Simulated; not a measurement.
Computed with DFT PBE, scalar-relativistic, plane waves, PAW. All cells share a 420 eV cutoff and Γ-centred k meshes spaced at most about 0.3 Å⁻¹ (2π included). No spin polarisation.

Each guess is relaxed in cell and atoms at zero pressure, on a coarse mesh first where it starts far from rest and then on a converged one. The steps can't lower the symmetry of the start, but it can rise. Energies are static (0 K, no zero-point motion).

Two unrelaxed guesses for Si3GeC4:

Guess 1.

```
Si Ge C
1.0
     3.44984    0.00000    0.00000
     0.00000    3.44984    0.00000
     0.00000    0.00000    9.75761
Si Ge C
3 1 4
Direct
  0.00000 0.00000 0.75000
  0.00000 0.00000 0.25000
  0.50000 0.50000 0.50000
  0.50000 0.50000 0.00000
  0.50000 0.00000 0.12500
  0.00000 0.50000 0.37500
  0.50000 0.00000 0.62500
  0.00000 0.50000 0.87500
```

Guess 2.

```
Si Ge C
1.0
     3.44693    0.00000    0.00000
    -1.72346    2.98512    0.00000
     0.00000    0.00000   11.28616
Si Ge C
3 1 4
Cartesian
  1.7235 0.9950 10.5846
  0.0000 1.9901 4.9415
  0.0000 0.0000 2.1206
  0.0000 0.0000 7.7636
  1.7235 0.9950 8.4624
  0.0000 1.9901 2.8193
  0.0000 0.0000 5.6483
  0.0000 0.0000 0.0052
```

**Question.** Do they relax into the same structure? If not, which is lower?

**Answer.** No. Guess 1 ends lower, by 7 meV/atom. Guess 1: P-4m2 at 14.5 Å³/atom → P-4m2 at 10.9 Å³/atom; Guess 2: P3m1 at 14.5 Å³/atom → P3m1 at 10.9 Å³/atom. Counting C atoms around Ge and Si (those within 1.25 times the shortest such distance or 1.15 times the sum of covalent radii), the end of guess 1 and the end of guess 2 both have Si 4, Ge 4. End of guess 1. Conventional cell: a = 3.137 Å, c = 8.867 Å. Around Si on a site of symmetry 2mm lie 4 C at 1.90–1.91 Å; Ge has 4 C at 1.97 Å; C on its first site is surrounded by 2 Si at 1.90 Å and 2 Ge at 1.97 Å; 2 more sites not described. End of guess 2. Conventional cell: a = 3.133 Å, c = 10.275 Å. Si on its first site is surrounded by 4 C at 1.89–1.91 Å; around Ge lie 4 C at 1.94–2.00 Å; around C on its first site lie 1 Si at 1.89 Å and 3 Ge at 1.94 Å; 5 more sites not described.

Cells without such a test can be saddle points. Shaken at random and relaxed again, the end of guess 2 came back. Neither end is the lowest form computed: that has Si and Ge ordered on zinc blende sites, space group P-43m (No. 215) and lies 2 meV/atom below the better end. Some types were kept out of the candidates beforehand, so the set may lack a known form.
